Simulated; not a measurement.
All numbers below come from an electronic-structure code, DFT PBE, scalar-relativistic, plane waves, PAW. The screen uses 420 eV, coarse Γ-centred meshes (up to 0.6 Å⁻¹ on the start cell), Gaussian smearing of 0.2 eV, tolerances of 0.08 eV/Å and 0.8 GPa and 16 steps at most, with the symmetry of each start kept. No spin polarisation. Energies are free energies per atom, good to about 0.1 eV/atom between metallic cells, end volumes are rough, and groups of ends are read at 0.1 Å.

Two trial cells of Ti4C3, not yet relaxed:

Cell 1.

Space group R-3m:H (No. 166). a = 3.265 Å, b = 3.265 Å, c = 26.619 Å, α = 90.00°, β = 90.00°, γ = 120.00°
| atom | site | symmetry | x | y | z |
| --- | --- | --- | --- | --- | --- |
| Ti | 6c | 3m | 0.3333 | 0.6667 | 0.7957 |
| Ti | 6c | 3m | 0.0000 | 0.0000 | 0.7070 |
| C | 6c | 3m | 0.0000 | 0.0000 | 0.7830 |
| C | 3a | -3m | 0.0000 | 0.0000 | 0.0000 |

Cell 2.

Space group R-3m:H (No. 166). a = 3.070 Å, b = 3.070 Å, c = 30.099 Å, α = 90.00°, β = 90.00°, γ = 120.00°
| atom | site | symmetry | x | y | z |
| --- | --- | --- | --- | --- | --- |
| Ti | 6c | 3m | 0.3333 | 0.6667 | 0.7917 |
| Ti | 6c | 3m | 0.6667 | 0.3333 | 0.9583 |
| C | 6c | 3m | 0.0000 | 0.0000 | 0.7500 |
| C | 3a | -3m | 0.0000 | 0.0000 | 0.0000 |

Problem. Compare their energies before and after the relaxation.

Solution. As given, cell 2 is lower by 0.37 eV/atom. Relaxed, cell 2 is lower by 0.26 eV/atom, so the order holds. Cell 1 goes from R-3m at 11.7 Å³/atom to R-3m at 12.7 Å³/atom and gains 0.17 eV/atom. Cell 2 goes from R-3m at 11.7 Å³/atom to R-3m at 11.6 Å³/atom and gains 0.06 eV/atom. The closest pair in cell 1 goes from Ti–C at 1.91 Å to Ti–C at 2.05 Å. The closest pair in cell 2 goes from Ti–C at 2.17 Å to Ti–C at 2.07 Å. At the end: counting C atoms around Ti (those within 1.25 times the shortest such distance or 1.15 times the sum of covalent radii, 1.27 where that leaves under three; a slash parts the counts of unlike sites), cell 1 has Ti 4 and cell 2 has Ti 3/6.

Cost: of two of the runs behind this (PBE cell relaxation; inputs of 7 atoms), the shorter needed 17 s of wall time and the longer 23 s, on one thread of AMD EPYC 9R45 (Zen 5). Launch command: `dft run input.yaml --threads 1 --pin off --max-ram 2560MiB --backend cpu --events-out ev --progress --plain --runs-dir out`. The hosts were shared with other jobs. The program was a development build.
